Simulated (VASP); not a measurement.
## VASP 6.6.1 run: CsI

INCAR

```
LWAVE = .FALSE.
LREAL = .FALSE.
NSW = 0
ISIF = 2
EDIFF = 1E-7
SIGMA = 0.005
LASPH = .TRUE.
PREC = Accurate
ISMEAR = 0
GGA = PE
IBRION = -1
LCHARG = .FALSE.
NELM = 120
ENCUT = 520
NBANDS = 15
```

KPOINTS

```
KPOINTS created by Atomic Simulation Environment
0
Gamma
6 6 6
0 0 0
```

POSCAR

```
Cs I
 1.0000000000000000
     4.6081396953655354    0.0000000000000000   -0.0000000000000000
     0.0000000000000000    4.6081396953655354   -0.0000000000000000
    -0.0000000000000000   -0.0000000000000000    4.6081396953655354
 Cs  I
   1   1
Cartesian
  0.0000000000000000  0.0000000000000000 -0.0000000000000000
  2.3040698476827677  2.3040698476827677  2.3040698476827677
```

The recommended PBE PAW datasets give the neutral cell 16 valence electrons.

Command

```
mpirun -np 1 vasp_std
```

Task: Predict the outcome of this run.

Result: It converged. Results: gap between bands v and c on the k mesh 3.79 eV; least direct gap on the k mesh 3.88 eV; pressure 0.4 GPa. Band v is the last that the valence electrons fill when counted band by band, and c is the next.

OSZICAR

```
N       E                     dE             d eps       ncg     rms          rms(c)
DAV:   1     0.841302052489E+02    0.84130E+02   -0.60438E+03   600   0.870E+02
DAV:   2     0.146841369378E+01   -0.82662E+02   -0.75367E+02   867   0.141E+02
DAV:   3    -0.549094656996E+01   -0.69594E+01   -0.69385E+01   810   0.449E+01
DAV:   4    -0.558164659827E+01   -0.90700E-01   -0.90692E-01   763   0.628E+00
DAV:   5    -0.558241852066E+01   -0.77192E-03   -0.77191E-03   826   0.556E-01    0.158E+00
DAV:   6    -0.545891075657E+01    0.12351E+00   -0.98015E-02   705   0.153E+00    0.111E+00
DAV:   7    -0.543347249596E+01    0.25438E-01   -0.10106E-01   761   0.152E+00    0.612E-01
DAV:   8    -0.543755335139E+01   -0.40809E-02   -0.13027E-02   628   0.610E-01    0.115E-01
DAV:   9    -0.543728392009E+01    0.26943E-03   -0.62909E-04   817   0.129E-01    0.516E-02
DAV:  10    -0.543737357735E+01   -0.89657E-04   -0.23703E-04   649   0.851E-02    0.361E-02
DAV:  11    -0.543736925589E+01    0.43215E-05   -0.13037E-05   747   0.173E-02    0.104E-02
DAV:  12    -0.543737036186E+01   -0.11060E-05   -0.38523E-06   649   0.128E-02    0.157E-03
DAV:  13    -0.543737040216E+01   -0.40308E-07   -0.96290E-08   671   0.212E-03
   1 F= -.54373704E+01 E0= -.54373704E+01  d E =-.463171E-19
```

On sound settings PBE gives a gap of 3.79 eV on its mesh and a pressure of 0.4 GPa for the intended cell.

Run time: the VASP run behind this (2 atoms in its input) took 21 s of wall time on one MPI rank of Intel Xeon Platinum 8488C. The host was shared, so the time is rough.
